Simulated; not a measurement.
This trial cell of AlAs₅ was written down by chemical analogy (P3m1, No. 156). Its size is a guess.

```cif
data_structure
_symmetry_space_group_name_H-M 'P 1'
_symmetry_Int_Tables_number 1
_cell_length_a 3.8500
_cell_length_b 3.8500
_cell_length_c 10.0000
_cell_angle_alpha 90.000
_cell_angle_beta 90.000
_cell_angle_gamma 120.000
_cell_volume 128.37
loop_
_atom_site_label
_atom_site_type_symbol
_atom_site_fract_x
_atom_site_fract_y
_atom_site_fract_z
_atom_site_occupancy
Al1 Al 0.00000 0.00000 0.00000 1
As1 As 0.33333 0.66667 0.07500 1
As2 As 0.00000 0.00000 0.75000 1
As3 As 0.33333 0.66667 0.62500 1
As4 As 0.66667 0.33333 0.28700 1
As5 As 0.00000 0.00000 0.41200 1
```

The calculation used DFT PBE, scalar-relativistic, plane waves, PAW. Cutoff 420 eV, Gaussian smearing, Γ-centred meshes. Cell and atoms relax first on a coarse mesh, the cell is then made exact in the group found at 0.06 to 0.08 Å, and last on a converged mesh; the steps can't lower the symmetry of their start. No spin polarisation.

A guess keeps its type if space group and coordination stay and the shape of the cell changes little (axis ratios within about 15 %, angles within 6°); the volume may change.

Q: Does it keep its structure type, or change into something else?

A: It keeps its type. The symmetry stays P3m1 (No. 156). The volume per atom grows by 12.5 %, from 21.4 to 24.1 Å³. The shortest distance goes from 2.35 Å (Al–As) to 2.39 Å (Al–As). The ratio c/a of the conventional cell changes by a factor of 1.12. Counting neighbours within 15 % of an atom's shortest distance, the start has Al 4, As 3/4 and the end Al 4, As 3/4.

The zero of energy is the elements' standard structures at the same level; no fitted shifts are applied.

Q: At what energy does it end?

A: −0.02 eV/atom. The formation energy is too near zero to say whether this cell lies below the elements.

The last run used a 12×12×4 mesh (in the run's order of axes) for its 6-atom cell and Gaussian smearing of 0.10 eV. For metals, differences of a few meV/atom aren't resolved. No dispersion correction is applied, so the spacing and binding between layers, chains or molecules are poorly described. The reference form of As is held partly by dispersion forces, which this level lacks. A structure relaxed within its symmetry needn't be a true minimum. Another cell of the same search, in P-3m1, lies 56 meV/atom lower, so this cell isn't the stable form at this level.

In counts of neighbours, a slash parts the counts of unlike sites.

Timing: 3 of the runs behind this (PBE cell relaxation; inputs of 6 to 12 atoms) needed 41 s to 7.3 min of wall time each, on 1 to 4 threads of AMD EPYC 7R43 (Zen 3). Launch command of the longest: `dft run input.yaml --threads 1 --pin off --max-ram 2560MiB --backend cpu --events-out ev --progress --plain --runs-dir out`. The hosts were shared with other jobs. The program was a development build.
